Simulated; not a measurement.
Theory: DFT PBE, scalar-relativistic, plane waves, PAW. All cells share a 420 eV cutoff and Γ-centred k meshes spaced about 0.3 Å⁻¹ or finer (0.25 for metals, 2π included). No spin polarisation in the final relaxations.

All energies are static (0 K, no zero-point motion). All come from trial cells, and lower structures may exist.

Problem. These unrelaxed guesses for LuSc are each relaxed within their symmetry. Order them by the energy at which they end, lowest first.
A.

```
Lu Sc
1.0
     2.14191   -2.60286    0.00000
     2.14191    2.60286    0.00000
    -1.96037    0.00000    4.36603
Lu Sc
1 1
Direct
  0.50000 0.50000 0.50000
  0.00000 0.00000 0.00000
```

B.

```
Lu Sc
1.0
     2.59492   -2.79476    0.00000
     2.59492    2.79476    0.00000
     0.00000    0.00000    6.97071
Lu Sc
2 2
Direct
  0.50000 0.50000 0.00000
  0.50000 0.50000 0.50000
  0.94346 0.05654 0.25000
  0.05654 0.94346 0.75000
```

C.

```
Lu Sc
1.0
     5.36842    0.00000    0.00000
     0.00000    3.77272    0.00000
     0.00000    0.00000    5.38173
Lu Sc
2 2
Direct
  0.75000 0.00000 0.25498
  0.25000 0.00000 0.74502
  0.25000 0.50000 0.23854
  0.75000 0.50000 0.76146
```

D.

```
Lu Sc
1.0
     0.00000    3.53272    3.53272
     3.53272    0.00000    3.53272
     3.53272    3.53272    0.00000
Lu Sc
2 2
Cartesian
  5.2991 5.2991 5.2991
  3.5327 3.5327 3.5327
  1.7664 1.7664 1.7664
  0.0000 0.0000 0.0000
```

Solution. C (ends in Pmma, AuCd (B19) type, 0 meV/atom), A (ends in P4/mmm, CuAu (L1_0) type, 45 meV/atom), B (ends in P4/mmm, tetragonally distorted caesium chloride type, 107 meV/atom), D (ends in Fd-3m, NaTl (B32) type, 123 meV/atom).

A magnetic state wasn't ruled out in cells without spin, among them Fd-3m. Cells relaxed within their symmetry can be saddle points. Some structure types and database cells were kept out of the candidates from the start, so a known form may be missing.

Time and hardware: 8 of the runs behind this (PBE cell relaxation; inputs of 2 to 4 atoms) needed 14 s to 2.7 min of wall time each (median 54 s), on one thread of Intel Xeon at 2.7 GHz. Launch command: `dft run input.yaml --threads 1 --pin off --max-ram 2560MiB --backend cpu --events-out ev --progress --plain --runs-dir out`. The hosts were shared, and the program was a development build.
